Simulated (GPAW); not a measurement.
**AlCu: single point with PBE**

Crystal: AlCu.

```xyz
2
Lattice="0.0000 2.3470 2.2568 2.3470 0.0000 2.2568 2.3470 2.3470 0.0000" Properties=species:S:1:pos:R:3 pbc="T T T"
Al    3.5206    3.5206    3.3852
Cu    0.0000    0.0000    0.0000
```

The cell was built by a generator and needn't be a form met in nature.

The cell isn't the ideal one: strain = 0.04.

* Program: GPAW 26.7.0
* Task: single point
* Functional: PBE
* Potentials or basis: GPAW PAW data sets (gpaw-data 1.2.1)
* Cutoff: 600 eV
* Basis: pw
* k mesh: 10 × 10 × 10
* Occupations: fermi-dirac, width 0.05 eV
* Spin: no spin polarisation

```yaml
Pressure: 86.7 GPa
Band_gap_on_the_k_mesh: none (metal or under the smearing width)
```

Stress tensor (GPa, compression positive):
```
89.50  0.00  0.00
 0.00 89.50  0.00
 0.00  0.00 81.12
```

Levels at points of the mesh, in eV from the Fermi level:
```
           k point  band 3  band 4  band 5  band 6  band 7  band 8  band 9  band 10  band 11  band 12
(0.00, 0.00, 0.00)   -5.79   -5.78   -5.30   -5.16    7.22    7.22    7.43     9.50     9.50     9.51
(0.50, 0.00, 0.50)   -5.16   -5.05   -4.90   -4.39   -3.00    1.28    1.39     4.89     6.81    17.17
(0.50, 0.50, 0.00)   -5.07   -5.07   -4.93   -3.87   -2.55    0.81    0.81     4.46     6.25    16.94
(0.50, 0.50, 0.50)   -5.76   -5.66   -5.06   -5.03   -4.04    4.90    5.55     8.52     9.00     9.82
```

Wall time 31 s on 1 thread of Arm Neoverse V1, on a shared host, peak memory 0.16 GiB.

Caveat: with these Cu and Au data sets, volumes or pressures lay over 1.5 % or 2 GPa off other programs in two to four cells of ten; the density grid can change from cell to cell, which puts small steps into energies and stress; the cell as given lies far from equilibrium.
